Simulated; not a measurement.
**Rb3Bi: how the settings move a single-point run**

Aim: see which settings change the result for Rb3Bi, by how much, and at what cost. The cell is built on a prototype (BiF3 type) and needn't be the phase found in nature.

Program: an electronic-structure code. Level of theory: reference: DFT, PBEsol, plane waves, PAW. These are calculated values, not measurements.

### Step 1. Starting point

Symmetry: Fm-3m, No. 225, cubic system. The conventional cell has a = 8.989 Å, b = 8.989 Å, c = 8.989 Å, α = 90.00°, β = 90.00°, γ = 90.00°. Rb (site symmetry -43m) is surrounded by 4 Rb at 3.89 Å and 4 Bi at 3.89 Å. Around Rb (site symmetry m-3m) lie 8 Rb at 3.89 Å. Bi (site symmetry m-3m) has 8 Rb at 3.89 Å as nearest neighbours.

As a file:

```cif
data_structure
_symmetry_space_group_name_H-M 'Fm-3m'
_symmetry_Int_Tables_number 225
_cell_length_a 8.9885
_cell_length_b 8.9885
_cell_length_c 8.9885
_cell_angle_alpha 90.000
_cell_angle_beta 90.000
_cell_angle_gamma 90.000
_cell_volume 726.21
loop_
_atom_site_label
_atom_site_type_symbol
_atom_site_symmetry_multiplicity
_atom_site_Wyckoff_symbol
_atom_site_fract_x
_atom_site_fract_y
_atom_site_fract_z
_atom_site_occupancy
Rb1 Rb 8 c 0.25000 0.75000 0.75000 1
Rb2 Rb 4 b 0.50000 0.00000 0.00000 1
Bi1 Bi 4 a 0.00000 0.00000 0.00000 1
```

### Step 2. Reference

Contents of input.yaml:

```yaml
crystal:
  lattice:
    - [0.0, 4.4942543246, 4.4942543246]
    - [4.4942543246, 0.0, 4.4942543246]
    - [4.4942543246, 4.4942543246, 0.0]
  atoms:
    - { symbol: Rb, position: [0.25, 0.25, 0.25] }
    - { symbol: Rb, position: [0.75, 0.75, 0.75] }
    - { symbol: Rb, position: [0.5, 0.5, 0.5] }
    - { symbol: Bi, position: [0.0, 0.0, 0.0] }
kpoints:
  mp_grid: { grid: [4, 4, 4] }
hamiltonian:
  xc: pbesol
scf:
  occupations: { method: fermi_dirac, width: 0.02 }
  n_extra_bands: 5
output:
  forces: true
  stress: true
  eigenvalues: true
```

The run is started by

```sh
$ dft run input.yaml --threads 4 --pin off --max-ram 3686MiB --backend cpu --events-out ev --progress --plain --runs-dir out
```

Output, shortened:

```text
Warning: RAYON_NUM_THREADS=4 ignored (pool sized by the plan → 4); use --threads N
scf.n_extra_bands = 5 over 21 filled bands (N_el = 42.0): the run solves 26 bands
[...]
Pseudopotentials: kind: paw
Pseudopotential: Rb, paw, valence charge 9, recommended cutoff 420 eV (normal), Rb.paw
Pseudopotential: Bi, paw, valence charge 15, recommended cutoff 420 eV (normal), Bi.paw
Functional definition: PBEsol
[...]
Crystal: 4 atoms, lattice volume = 181.553 Å³
Basis set: ecut = 420 eV, 3527 PW (Γ), exchange–correlation on 90×90×90 points (8 copies of the dense FFT grid, shifted against one another)
Bands: 26, of which v1, the nominal top of the filled ones, is band 21 counted from 1 (20 counted from 0)
Symmetry: 48 space group operations
Space group: Fm-3m (ITA 225), of the structure as read, at distance tolerance 5.7e-5 Å
k-points: 8 of 64
[...]
SCF iter   1: F=—  HF=-21894.284056 eV  |F-HF|=—  |Δ(HF+E_count)|=         —  Δρ=1.15e-3  dr2=3.55e-3  ethr=1.77e-3  ⟨swp⟩=8.4  Hψ=1055  notcnv=0
[...]
SCF iter   7: F=-21894.283521 eV  HF=-21894.283521 eV  |F-HF|=1.03e-8  |Δ(HF+E_count)|=   1.09e-7  Δρ=2.97e-6  dr2=1.09e-8  ethr=2.38e-10  ⟨swp⟩=9.4  Hψ=1012  notcnv=0
[...]
SCF converged after 7 iterations
Free energy (F): -21894.283521 eV
[...]
E sigma→0 (E₀):  -21894.282565 eV
Entropy (-TS):   -0.001912 eV (-0.478 meV/atom)
Fermi energy:    5.061015 eV
[...]
--- Forces (eV/Å), atoms counted from 1 ---
  atom   1  Rb    -0.00000000     0.00000000     0.00000000
  atom   2  Rb    -0.00000000    -0.00000000     0.00000000
  atom   3  Rb    -0.00000000     0.00000000    -0.00000000
  atom   4  Bi    -0.00000000    -0.00000000    -0.00000000
[...]
--- Stress (GPa, compression-positive) ---
       -0.263483      -0.000000       0.000000
        0.000000      -0.263483       0.000000
        0.000000       0.000000      -0.263483
  P = ⅓ Tr σ = -0.2635 GPa (-2.635 kbar)
--- Band table (eV; the first three rows and the last of 8) ---
  k-point 0: bands = ["-23.3336", "-22.4322", "-22.4146", "-15.8036", "-15.8036", "-15.8036", "-15.7969", "-15.7969", "-7.4749", "-7.4749", "-7.4749", "-6.6389", "-6.6389", "-6.6389", "-6.4733", "-6.4733", "-6.4733", "-3.8591", "4.8822", "4.8822", "4.8822", "5.0480", "7.2395", "7.2395", [...]
[...]
```

Run time: 1.6 s. Hardware: 4 threads of Arm Neoverse N1, shared host; peak memory 0.45 GiB.

### Step 3. Variant: occupations.method cold, occupations.width 0.001

input.yaml: that of step 2 with these lines changed.

```diff
@@ -15,3 +15,3 @@
 scf:
-  occupations: { method: fermi_dirac, width: 0.02 }
+  occupations: { method: cold, width: 0.001 }
   n_extra_bands: 5
```

The run is started by

```sh
$ dft run input.yaml --threads 4 --pin off --max-ram 3686MiB --backend cpu --events-out ev --progress --plain --runs-dir out
```

Output, shortened:

```text
Warning: RAYON_NUM_THREADS=4 ignored (pool sized by the plan → 4); use --threads N
scf.n_extra_bands = 5 over 21 filled bands (N_el = 42.0): the run solves 26 bands
[...]
Pseudopotentials: kind: paw
Pseudopotential: Rb, paw, valence charge 9, recommended cutoff 420 eV (normal), Rb.paw
Pseudopotential: Bi, paw, valence charge 15, recommended cutoff 420 eV (normal), Bi.paw
Functional definition: PBEsol
[...]
Crystal: 4 atoms, lattice volume = 181.553 Å³
Basis set: ecut = 420 eV, 3527 PW (Γ), exchange–correlation on 90×90×90 points (8 copies of the dense FFT grid, shifted against one another)
Bands: 26, of which v1, the nominal top of the filled ones, is band 21 counted from 1 (20 counted from 0)
Symmetry: 48 space group operations
Space group: Fm-3m (ITA 225), of the structure as read, at distance tolerance 5.7e-5 Å
k-points: 8 of 64
[...]
Free energy (F): -21894.282346 eV
[...]
E sigma→0 (E₀):  -21894.282346 eV
Fermi energy:    5.038283 eV
Step filling:    the computed levels leave a gap of 0.0241 eV = 24.1 smearing widths at the electron count; against every level under it full and every level over it empty, smearing changes F+E_penalty+E_count by -1.46e-68 meV and its σ→0 estimate by -1.56e-65 meV
[...]
--- Forces (eV/Å), atoms counted from 1 ---
  atom   1  Rb     0.00000000    -0.00000000    -0.00000000
  atom   2  Rb     0.00000000    -0.00000000    -0.00000000
  atom   3  Rb    -0.00000000    -0.00000000     0.00000000
  atom   4  Bi    -0.00000000     0.00000000    -0.00000000
[...]
--- Stress (GPa, compression-positive) ---
       -0.297614       0.000000       0.000000
        0.000000      -0.297614      -0.000000
       -0.000000       0.000000      -0.297614
  P = ⅓ Tr σ = -0.2976 GPa (-2.976 kbar)
--- Band table (eV; the first three rows and the last of 8) ---
[... band rows left out ...]
[...]
```

Run time: 1.7 s. Hardware: 4 threads of Arm Neoverse N1, shared host; peak memory 0.45 GiB.

Changing the smearing leaves the energy as it was (+0.1 meV/atom). Cost: 6 SCF cycles against 7.

### Step 4. Changed: mp_grid.grid [8, 8, 1]

input.yaml: that of step 2 with these lines changed.

```diff
@@ -11,3 +11,3 @@
 kpoints:
-  mp_grid: { grid: [4, 4, 4] }
+  mp_grid: { grid: [8, 8, 1] }
 hamiltonian:
```

The run is started by

```sh
$ dft run input.yaml --threads 4 --pin off --max-ram 3686MiB --backend cpu --events-out ev --progress --plain --runs-dir out
```

Output, shortened:

```text
Warning: crystal.symmetry: narrowed to the stabiliser of the k-point mesh — unitary ops 48 → 8; excluded 40 operations that carry a point of the 8×8×1 mesh (shift [0, 0, 0]) off the mesh (the run samples exactly the mesh kpoints.mp_grid names, as under crystal.symmetry.detect: false, and [...]
Warning: RAYON_NUM_THREADS=4 ignored (pool sized by the plan → 4); use --threads N
scf.n_extra_bands = 5 over 21 filled bands (N_el = 42.0): the run solves 26 bands
[...]
Pseudopotentials: kind: paw
Pseudopotential: Rb, paw, valence charge 9, recommended cutoff 420 eV (normal), Rb.paw
Pseudopotential: Bi, paw, valence charge 15, recommended cutoff 420 eV (normal), Bi.paw
Functional definition: PBEsol
[...]
Crystal: 4 atoms, lattice volume = 181.553 Å³
Basis set: ecut = 420 eV, 3527 PW (Γ), exchange–correlation on 90×90×90 points (8 copies of the dense FFT grid, shifted against one another)
Bands: 26, of which v1, the nominal top of the filled ones, is band 21 counted from 1 (20 counted from 0)
Symmetry: 8 space group operations
k-points: 21 of 64
[...]
SCF iter   1: F=—  HF=-21894.175665 eV  |F-HF|=—  |Δ(HF+E_count)|=         —  Δρ=3.90e-3  dr2=4.71e-2  ethr=1.77e-3  ⟨swp⟩=8.0  Hψ=2700  notcnv=0
[...]
SCF iter   7: F=-21894.174638 eV  HF=-21894.174638 eV  |F-HF|=1.27e-8  |Δ(HF+E_count)|=   6.60e-7  Δρ=2.96e-6  dr2=4.06e-8  ethr=2.38e-10  ⟨swp⟩=9.4  Hψ=3266  notcnv=0
[...]
SCF converged after 7 iterations
Free energy (F): -21894.174638 eV
[...]
E sigma→0 (E₀):  -21894.173575 eV
Entropy (-TS):   -0.002127 eV (-0.532 meV/atom)
Fermi energy:    5.097153 eV
[...]
--- Forces (eV/Å), atoms counted from 1 ---
  atom   1  Rb     0.00000000     0.00000000    -0.15097216
  atom   2  Rb     0.00000000     0.00000000     0.15097216
  atom   3  Rb    -0.00000000    -0.00000000     0.00000000
  atom   4  Bi    -0.00000000    -0.00000000     0.00000000
[...]
--- Stress (GPa, compression-positive) ---
       -0.464382       0.150120      -0.000000
        0.150120      -0.464382       0.000000
        0.000000      -0.000000      -0.779468
  P = ⅓ Tr σ = -0.5694 GPa (-5.694 kbar)
--- Band table (eV; the first three rows and the last of 21) ---
[... band rows left out ...]
[...]
```

Wall time 3.3 s (4 threads of Arm Neoverse N1, shared host); peak memory 0.51 GiB.

Changing the k-point mesh moves the energy by +27.2 meV/atom, and the pressure goes from -0.3 to -0.6 GPa, the gap on the mesh closes (it was 0.03 eV) and the largest force goes from 0.00 to 0.15 eV/Å. Sampling errors of the energy have no fixed sign. A gap read on a mesh depends on which points the mesh holds, and a coarse mesh shifts the density too. Cost: 3.3 s against 1.6 s.

### Step 5. Changing settings: preconditioner none

input.yaml: that of step 2 with these lines changed.

```diff
@@ -17,2 +17,3 @@
   n_extra_bands: 5
+  mixing: { preconditioner: none }
 output:
```

The run is started by

```sh
$ dft run input.yaml --threads 4 --pin off --max-ram 3686MiB --backend cpu --events-out ev --progress --plain --runs-dir out
```

Output, shortened:

```text
Warning: RAYON_NUM_THREADS=4 ignored (pool sized by the plan → 4); use --threads N
scf.n_extra_bands = 5 over 21 filled bands (N_el = 42.0): the run solves 26 bands
[...]
Pseudopotentials: kind: paw
Pseudopotential: Rb, paw, valence charge 9, recommended cutoff 420 eV (normal), Rb.paw
Pseudopotential: Bi, paw, valence charge 15, recommended cutoff 420 eV (normal), Bi.paw
Functional definition: PBEsol
[...]
Crystal: 4 atoms, lattice volume = 181.553 Å³
Basis set: ecut = 420 eV, 3527 PW (Γ), exchange–correlation on 90×90×90 points (8 copies of the dense FFT grid, shifted against one another)
Bands: 26, of which v1, the nominal top of the filled ones, is band 21 counted from 1 (20 counted from 0)
Symmetry: 48 space group operations
Space group: Fm-3m (ITA 225), of the structure as read, at distance tolerance 5.7e-5 Å
k-points: 8 of 64
[...]
SCF iter   1: F=—  HF=-21894.284056 eV  |F-HF|=—  |Δ(HF+E_count)|=         —  Δρ=1.15e-3  dr2=3.55e-3  ethr=1.77e-3  ⟨swp⟩=8.4  Hψ=1055  notcnv=0
[...]
SCF iter   6: F=-21894.283521 eV  HF=-21894.283521 eV  |F-HF|=6.80e-10  |Δ(HF+E_count)|=   7.74e-8  Δρ=4.62e-6  dr2=2.75e-8  ethr=2.38e-10  ⟨swp⟩=9.6  Hψ=1159  notcnv=0
[...]
SCF converged after 6 iterations
Free energy (F): -21894.283521 eV
[...]
E sigma→0 (E₀):  -21894.282565 eV
Entropy (-TS):   -0.001912 eV (-0.478 meV/atom)
Fermi energy:    5.061011 eV
[...]
--- Forces (eV/Å), atoms counted from 1 ---
  atom   1  Rb     0.00000000    -0.00000000     0.00000000
  atom   2  Rb     0.00000000    -0.00000000     0.00000000
  atom   3  Rb    -0.00000000     0.00000000    -0.00000000
  atom   4  Bi    -0.00000000     0.00000000    -0.00000000
[...]
--- Stress (GPa, compression-positive) ---
       -0.263560       0.000000       0.000000
        0.000000      -0.263560      -0.000000
       -0.000000       0.000000      -0.263560
  P = ⅓ Tr σ = -0.2636 GPa (-2.636 kbar)
--- Band table (eV; the first three rows and the last of 8) ---
[... band rows left out ...]
[...]
```

It took 1.5 s on 4 threads of Arm Neoverse N1, shared host; peak memory 0.45 GiB.

The changed mixing doesn't alter the result here (within 0.5 meV/atom). Cost: 6 SCF cycles against 7.

### Step 6. Changed: ecutrho_ratio 12

input.yaml: that of step 2 with these lines changed.

```diff
@@ -17,2 +17,3 @@
   n_extra_bands: 5
+  max_iter: 52
 output:
@@ -21 +22,3 @@
   eigenvalues: true
+basis:
+  ecutrho_ratio: 12
```

The run is started by

```sh
$ dft run input.yaml --threads 4 --pin off --max-ram 3686MiB --backend cpu --events-out ev --progress --plain --runs-dir out
```

Output, shortened:

```text
Warning: RAYON_NUM_THREADS=4 ignored (pool sized by the plan → 4); use --threads N
scf.n_extra_bands = 5 over 21 filled bands (N_el = 42.0): the run solves 26 bands
[...]
Pseudopotentials: kind: paw
Pseudopotential: Rb, paw, valence charge 9, recommended cutoff 420 eV (normal), Rb.paw
Pseudopotential: Bi, paw, valence charge 15, recommended cutoff 420 eV (normal), Bi.paw
Functional definition: PBEsol
[...]
Crystal: 4 atoms, lattice volume = 181.553 Å³
Basis set: ecut = 420 eV, 3527 PW (Γ), exchange–correlation on 150×150×150 points (8 copies of the dense FFT grid, shifted against one another)
Bands: 26, of which v1, the nominal top of the filled ones, is band 21 counted from 1 (20 counted from 0)
Symmetry: 48 space group operations
Space group: Fm-3m (ITA 225), of the structure as read, at distance tolerance 5.7e-5 Å
k-points: 8 of 64
[...]
SCF iter   1: F=—  HF=-21894.284021 eV  |F-HF|=—  |Δ(HF+E_count)|=         —  Δρ=1.15e-3  dr2=3.55e-3  ethr=1.77e-3  ⟨swp⟩=8.4  Hψ=1055  notcnv=0
[...]
SCF iter   7: F=-21894.283505 eV  HF=-21894.283505 eV  |F-HF|=1.07e-8  |Δ(HF+E_count)|=   1.10e-7  Δρ=3.00e-6  dr2=1.12e-8  ethr=2.38e-10  ⟨swp⟩=9.2  Hψ=1005  notcnv=0
[...]
SCF converged after 7 iterations
Free energy (F): -21894.283505 eV
[...]
E sigma→0 (E₀):  -21894.282548 eV
Entropy (-TS):   -0.001912 eV (-0.478 meV/atom)
Fermi energy:    5.061015 eV
[...]
--- Forces (eV/Å), atoms counted from 1 ---
  atom   1  Rb     0.00000000    -0.00000000     0.00000000
  atom   2  Rb    -0.00000000     0.00000000     0.00000000
  atom   3  Rb    -0.00000000     0.00000000    -0.00000000
  atom   4  Bi    -0.00000000     0.00000000    -0.00000000
[...]
--- Stress (GPa, compression-positive) ---
       -0.263482       0.000000       0.000000
       -0.000000      -0.263482       0.000000
        0.000000       0.000000      -0.263482
  P = ⅓ Tr σ = -0.2635 GPa (-2.635 kbar)
--- Band table (eV; the first three rows and the last of 8) ---
[... band rows left out ...]
[...]
```

Wall time 2.4 s (4 threads of Arm Neoverse N1, shared host); peak memory 0.72 GiB.

Changing the numerical grids leaves the energy as it was (0.0 meV/atom). Cost: 2.4 s against 1.6 s.

### Step 7. Variant: mp_grid.shift [0.5, 0.5, 0.5]

input.yaml: that of step 2 with these lines changed.

```diff
@@ -11,3 +11,3 @@
 kpoints:
-  mp_grid: { grid: [4, 4, 4] }
+  mp_grid: { grid: [4, 4, 4], shift: [0.5, 0.5, 0.5] }
 hamiltonian:
```

The run is started by

```sh
$ dft run input.yaml --threads 4 --pin off --max-ram 3686MiB --backend cpu --events-out ev --progress --plain --runs-dir out
```

Output, shortened:

```text
Warning: crystal.symmetry: narrowed to the stabiliser of the k-point mesh — unitary ops 48 → 12; excluded 36 operations that carry a point of the 4×4×4 mesh (shift [0.5, 0.5, 0.5]) off the mesh (the run samples exactly the mesh kpoints.mp_grid names, as under crystal.symmetry.detect: [...]
Warning: RAYON_NUM_THREADS=4 ignored (pool sized by the plan → 4); use --threads N
scf.n_extra_bands = 5 over 21 filled bands (N_el = 42.0): the run solves 26 bands
[...]
Pseudopotentials: kind: paw
Pseudopotential: Rb, paw, valence charge 9, recommended cutoff 420 eV (normal), Rb.paw
Pseudopotential: Bi, paw, valence charge 15, recommended cutoff 420 eV (normal), Bi.paw
Functional definition: PBEsol
[...]
Crystal: 4 atoms, lattice volume = 181.553 Å³
Basis set: ecut = 420 eV, 3527 PW (Γ), exchange–correlation on 90×90×90 points (8 copies of the dense FFT grid, shifted against one another)
Bands: 26, of which v1, the nominal top of the filled ones, is band 21 counted from 1 (20 counted from 0)
Symmetry: 12 space group operations
k-points: 10 of 64
[...]
SCF iter   1: F=—  HF=-21894.293989 eV  |F-HF|=—  |Δ(HF+E_count)|=         —  Δρ=1.17e-3  dr2=3.59e-3  ethr=1.77e-3  ⟨swp⟩=8.2  Hψ=1297  notcnv=0
[...]
SCF iter   6: F=-21894.293224 eV  HF=-21894.293224 eV  |F-HF|=6.66e-10  |Δ(HF+E_count)|=   1.22e-8  Δρ=1.88e-6  dr2=6.82e-9  ethr=2.38e-10  ⟨swp⟩=10.0  Hψ=1319  notcnv=0
[...]
SCF converged after 6 iterations
Free energy (F): -21894.293224 eV
[...]
E sigma→0 (E₀):  -21894.293224 eV
Fermi energy:    5.365556 eV
[...]
--- Forces (eV/Å), atoms counted from 1 ---
  atom   1  Rb     0.00175462     0.00175462     0.00175462
  atom   2  Rb    -0.00175462    -0.00175462    -0.00175462
  atom   3  Rb    -0.00000000    -0.00000000     0.00000000
  atom   4  Bi    -0.00000000     0.00000000     0.00000000
[...]
--- Stress (GPa, compression-positive) ---
       -0.274391      -0.013126      -0.013126
       -0.013126      -0.274391      -0.013126
       -0.013126      -0.013126      -0.274391
  P = ⅓ Tr σ = -0.2744 GPa (-2.744 kbar)
--- Band table (eV; the first three rows and the last of 10) ---
[... band rows left out ...]
[...]
```

Run time: 1.7 s. Hardware: 4 threads of Arm Neoverse N1, shared host; peak memory 0.47 GiB.

Changing the k-point mesh moves the energy by -2.4 meV/atom, and the gap on the mesh goes from 0.03 to 0.73 eV. The energy is not variational in the mesh, so the sign tells nothing. A gap read on a mesh depends on which points the mesh holds, and a coarse mesh shifts the density too.

### Step 8. Variant: occupations.method methfessel_paxton, occupations.width 0.05

input.yaml: that of step 2 with these lines changed.

```diff
@@ -15,3 +15,3 @@
 scf:
-  occupations: { method: fermi_dirac, width: 0.02 }
+  occupations: { method: methfessel_paxton, width: 0.05 }
   n_extra_bands: 5
```

The run is started by

```sh
$ dft run input.yaml --threads 4 --pin off --max-ram 3686MiB --backend cpu --events-out ev --progress --plain --runs-dir out
```

Output, shortened:

```text
Warning: RAYON_NUM_THREADS=4 ignored (pool sized by the plan → 4); use --threads N
scf.n_extra_bands = 5 over 21 filled bands (N_el = 42.0): the run solves 26 bands
[...]
Pseudopotentials: kind: paw
Pseudopotential: Rb, paw, valence charge 9, recommended cutoff 420 eV (normal), Rb.paw
Pseudopotential: Bi, paw, valence charge 15, recommended cutoff 420 eV (normal), Bi.paw
Functional definition: PBEsol
[...]
Crystal: 4 atoms, lattice volume = 181.553 Å³
Basis set: ecut = 420 eV, 3527 PW (Γ), exchange–correlation on 90×90×90 points (8 copies of the dense FFT grid, shifted against one another)
Bands: 26, of which v1, the nominal top of the filled ones, is band 21 counted from 1 (20 counted from 0)
Symmetry: 48 space group operations
Space group: Fm-3m (ITA 225), of the structure as read, at distance tolerance 5.7e-5 Å
k-points: 8 of 64
[...]
Free energy (F): -21894.282344 eV
[...]
E sigma→0 (E₀):  -21894.282351 eV
Entropy (-TS):   0.000030 eV (0.007 meV/atom)
Fermi energy:    5.046062 eV
Step filling:    the computed levels leave a gap of 0.0293 eV = 0.6 smearing widths at the electron count; against every level under it full and every level over it empty, smearing changes F+E_penalty+E_count by +0.041 meV and its σ→0 estimate by +0.033 meV
[...]
--- Forces (eV/Å), atoms counted from 1 ---
  atom   1  Rb     0.00000000     0.00000000     0.00000000
  atom   2  Rb     0.00000000     0.00000000    -0.00000000
  atom   3  Rb    -0.00000000     0.00000000    -0.00000000
  atom   4  Bi    -0.00000000    -0.00000000     0.00000000
[...]
--- Stress (GPa, compression-positive) ---
       -0.276595       0.000000      -0.000000
       -0.000000      -0.276595       0.000000
        0.000000      -0.000000      -0.276595
  P = ⅓ Tr σ = -0.2766 GPa (-2.766 kbar)
--- Band table (eV; the first three rows and the last of 8) ---
[... band rows left out ...]
[...]
```

Run time: 1.6 s. Hardware: 4 threads of Arm Neoverse N1, shared host; peak memory 0.45 GiB.

Changing the smearing leaves the energy as it was (+0.1 meV/atom).

### Step 9. Side by side

| run | ending | energy change | pressure (GPa) | gap (eV) | force (eV/Å) | cycles | time |
| --- | --- | --- | --- | --- | --- | --- | --- |
| reference | converged | 0 | -0.3 | 0.03 | 0.00 | 7 | 1.6 s |
| 1: occupations.method cold, occupations.width 0.001 | converged | +0.1 meV/atom (σ→0) | -0.3 | 0.02 | 0.00 | 6 | 1.7 s |
| 2: mp_grid.grid [8, 8, 1] | converged | +27.2 meV/atom | -0.6 | 0.00 | 0.15 | 7 | 3.3 s |
| 3: preconditioner none | converged | 0.0 meV/atom | -0.3 | 0.03 | 0.00 | 6 | 1.5 s |
| 4: ecutrho_ratio 12 | converged | 0.0 meV/atom | -0.3 | 0.03 | 0.00 | 7 | 2.4 s |
| 5: mp_grid.shift [0.5, 0.5, 0.5] | converged | -2.4 meV/atom | -0.3 | 0.73 | 0.00 | 6 | 1.7 s |
| 6: occupations.method methfessel_paxton, occupations.width 0.05 | converged | +0.1 meV/atom (σ→0) | -0.3 | 0.03 | 0.00 | 7 | 1.6 s |

Residual by cycle in the longest SCF loop of each run; runs are numbered as in the table. The quantity is the density residual dr2, in eV.

| cycle | reference | run 1 | run 2 | run 3 | run 4 | run 5 | run 6 |
| --- | --- | --- | --- | --- | --- | --- | --- |
| 1 | 0.00355 | 0.00481 | 0.0471 | 0.00355 | 0.00355 | 0.00359 | 0.0043 |
| 2 | 9.9e-4 | 5.1e-4 | 0.0205 | 0.00179 | 9.9e-4 | 4.9e-4 | 4.7e-4 |
| 3 | 1.7e-4 | 9.3e-5 | 0.00245 | 1.2e-4 | 1.7e-4 | 1.1e-4 | 1.6e-4 |
| 4 | 2.2e-5 | 9.3e-6 | 2.3e-4 | 1.0e-5 | 2.2e-5 | 6.7e-6 | 2.3e-5 |
| 5 | 2.3e-6 | 5.1e-7 | 1.6e-5 | 4.7e-7 | 2.3e-6 | 4.0e-7 | 1.6e-6 |
| 6 | 3.0e-7 | 7.2e-9 | 1.6e-6 | 2.8e-8 | 3.0e-7 | 6.8e-9 | 2.1e-7 |
| 7 | 1.1e-8 | - | 4.1e-8 | - | 1.1e-8 | - | 3.1e-8 |

Of the variants the dearest is «mp_grid.grid [8, 8, 1]» (3.3 s), the cheapest «preconditioner none» (1.5 s), on a shared host.
